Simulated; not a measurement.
All numbers below come from DFT PBE, scalar-relativistic, plane waves, PAW. Settings: cutoff 420 eV, Γ-centred meshes spaced at most about 0.3 Å⁻¹, and about 0.25 Å⁻¹ or finer for metals (2π included), Gaussian smearing. No spin polarisation.

These are static total energies at zero pressure.

Question: Order these relaxed structures of TiSb2N3 by energy, lowest first, with the energy over the lowest of them.
A.

```
Ti Sb N
1.0
     4.07277    0.00000    0.00000
     0.00000    7.82585    0.00000
     0.00000    0.00000    3.10343
Ti Sb N
1 2 3
Cartesian
  2.0364 3.9129 2.5418
  0.0000 6.1716 0.9524
  0.0000 1.6543 0.9524
  2.0364 2.5502 1.1324
  2.0364 5.2757 1.1324
  0.0000 0.0000 2.3726
```

B.

```
Ti Sb N
1.0
     2.92031    1.68604    2.91671
    -2.92031    1.68604    2.91671
     0.00000   -3.37208    2.91671
Ti Sb N
1 2 3
Direct
  0.00000 0.00000 0.00000
  0.68475 0.68475 0.68475
  0.31525 0.31525 0.31525
  0.00000 0.00000 0.50000
  0.50000 0.00000 0.00000
  0.00000 0.50000 0.00000
```

C.

```
Ti Sb N
1.0
     3.46959    0.00000    0.00000
     0.00000    3.48830    0.00000
     0.00000    0.00000    7.94826
Ti Sb N
1 2 3
Cartesian
  1.7348 1.7442 5.6663
  1.7348 0.0000 0.4762
  0.0000 0.0000 3.4368
  0.0000 1.7442 7.9241
  0.0000 1.7442 6.5556
  1.7348 1.7442 3.7599
```

Answer: B (0 meV/atom), A (104 meV/atom), C (128 meV/atom). Forms: B R-3m; A Pmm2; C Pmm2. Counting N atoms around Sb and Ti (those within 1.25 times the shortest such distance or 1.15 times the sum of covalent radii; a plus sign parts nearer from farther groups; the shortest distance is added where it exceeds 1.18 times the sum of covalent radii; a slash parts the counts of unlike sites): B has Ti 6, Sb 3; A has Ti 2+2, Sb 4; C has Ti 3, Sb 4 from 2.5 Å/4+4 from 2.5 Å. C holds N–N pairs (shortest 1.37 Å) (bonds between like non-metal atoms; other contacts aren't counted). All come from invented guesses. Even the lowest of the cells shown lies +0.21 eV/atom against the elements.

The k mesh leaves some 4 meV/atom of noise in the energy of each metallic cell. These runs have no spin–orbit coupling, which can matter for Sb. A magnetic state wasn't ruled out in cells without spin, among them R-3m, Pmm2 at 16.5 Å³/atom, Pmm2 at 16.0 Å³/atom. Cells relaxed within their symmetry can be saddle points. Some structure types and database cells were kept out of the candidates from the start, so a known form may be missing.
